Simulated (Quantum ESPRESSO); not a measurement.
ReSe2:

```
CELL_PARAMETERS angstrom
3.72076 0.00000 0.00000
-1.86038 3.22227 0.00000
0.00000 0.00000 6.00236
ATOMIC_POSITIONS crystal
Re 0.00000 0.00000 0.00000
Se 0.33333 0.66667 0.25200
Se 0.66667 0.33333 0.74800
```

The cell comes from a database or a generator and needn't be the stable form of this composition.

Base run:

```yaml
Program: Quantum ESPRESSO 7.5
Functional: PW91
Potentials_or_basis: SPMS 1.0 PBE
Cutoff: 952 eV
Density_cutoff: 3810 eV
k_mesh: 6 × 6 × 3
Occupations: gaussian, width 0.05 eV
Spin: collinear spin, ferromagnetic start
Starting_moments: "[3.0, 0.0, 0.0] μB"
Hubbard_terms: Re d U = 5 eV
```

Its results: band gap on the k mesh 1.08 eV, indirect (least direct gap 1.44 eV); pressure 0.5 GPa; net moment 3.00 μB per cell; site moments Re +2.39; Se -0.05 μB; largest force 0.530 eV/Å.

Problem. The run is repeated on the same cell with these changes: functional from PW91 to RPBE. What comes out?

Solution. Band gap on the k mesh 1.21 eV, indirect (least direct gap 1.45 eV); pressure 3.4 GPa; net moment 3.00 μB per cell; site moments Re +2.42; Se -0.07 μB; largest force 0.369 eV/Å.

RPBE binds less tightly than PW91, so the same cell stands under more pressure.

Caveats: the potentials were made for another functional, which shifts forces and pressure; spin-orbit coupling is left out, which moves the levels of the heavy elements; an odd mesh through Γ misses points on the zone boundary, where band edges often lie; this functional lacks dispersion, which binds the layers, so the pressure and a relaxed spacing across them are unreliable.

Wall times with 3 atoms in the input: RPBE+U single point, 40 s; PW91+U single point, 41 s. They ran on 2 MPI ranks of Arm Neoverse V2. Launch command: `OMP_NUM_THREADS=1 mpirun -n 2 pw.x -nk 2 -in pw.in > pw.out`. The times give a sense of scale, and aren't a controlled comparison. The hosts were shared with other jobs, which can slow a run.
